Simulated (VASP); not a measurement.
Here is a VASP 6.6.1 calculation.

Contents of INCAR:

```
SYSTEM = MgGe2N2
PREC = Normal
ENCUT = 520
EDIFF = 1E-4
ISMEAR = 0
SIGMA = 0.15
LREAL = .False.
LASPH = .True.
NELM = 60
ALGO = Fast
ISIF = 3
LWAVE = .False.
LCHARG = .False.
GGA = PE
IBRION = 2
NSW = 24
EDIFFG = -0.08
```

KPOINTS

```
Automatic mesh
0
Gamma
  5 5 5
  0 0 0
```

POSCAR

```
MgGe2N2
1.0
   -1.9962119000      1.9962119000      4.8153128200
    1.9962119000     -1.9962119000      4.8153128200
    1.9962119000      1.9962119000     -4.8153128200
Mg Ge N
1 2 2
Direct
    0.0000000000      0.0000000000      0.0000000000
    0.3700000000      0.3700000000      0.0000000000
    0.6300000000      0.6300000000      0.0000000000
    0.7500000000      0.2500000000      0.5000000000
    0.2500000000      0.7500000000      0.5000000000
```

Potentials or basis: VASP PAW PBE potentials, release 64 (Mg, Ge_d, N).

The run is started by

```console
$ cat potpaw_PBE.64/Mg/POTCAR potpaw_PBE.64/Ge_d/POTCAR potpaw_PBE.64/N/POTCAR > POTCAR
$ mpirun -np 1 vasp_std > vasp.out
```

Q: Estimate the space group after relaxing (to 0.05 Å).

A: I4/mmm (No. 139).

Q: Estimate the relaxed cell.

A: a = 5.066 Å, b = 5.066 Å, c = 5.066 Å, α = 133.61°, β = 133.61°, γ = 67.69°.

Q: Estimate the band gap on the k mesh.

A: None (metal or under the smearing width).

Q: Predict the relaxed volume.

A: 13.40 Å³/atom.

Final structure:
```xyz
5
Lattice="-1.9951 1.9951 4.2074 1.9951 -1.9951 4.2074 1.9951 1.9951 -4.2074" Properties=species:S:1:pos:R:3 pbc="T T T"
Mg    0.0000    0.0000    0.0000
Ge    0.0000    0.0000    2.8254
Ge    0.0000    0.0000    5.5893
N     0.0000    1.9951    2.1037
N     1.9951    0.0000    2.1037
```

Caveat: the k mesh is coarse (spacing up to 0.45 Å⁻¹), so the values aren't converged.

The PBE cell relaxation behind this (5 atoms in its input) took 4.2 min of wall time on one MPI rank of Intel Xeon Platinum 8259CL (Skylake/Cascade Lake). The host was shared with other jobs, which can slow a run.
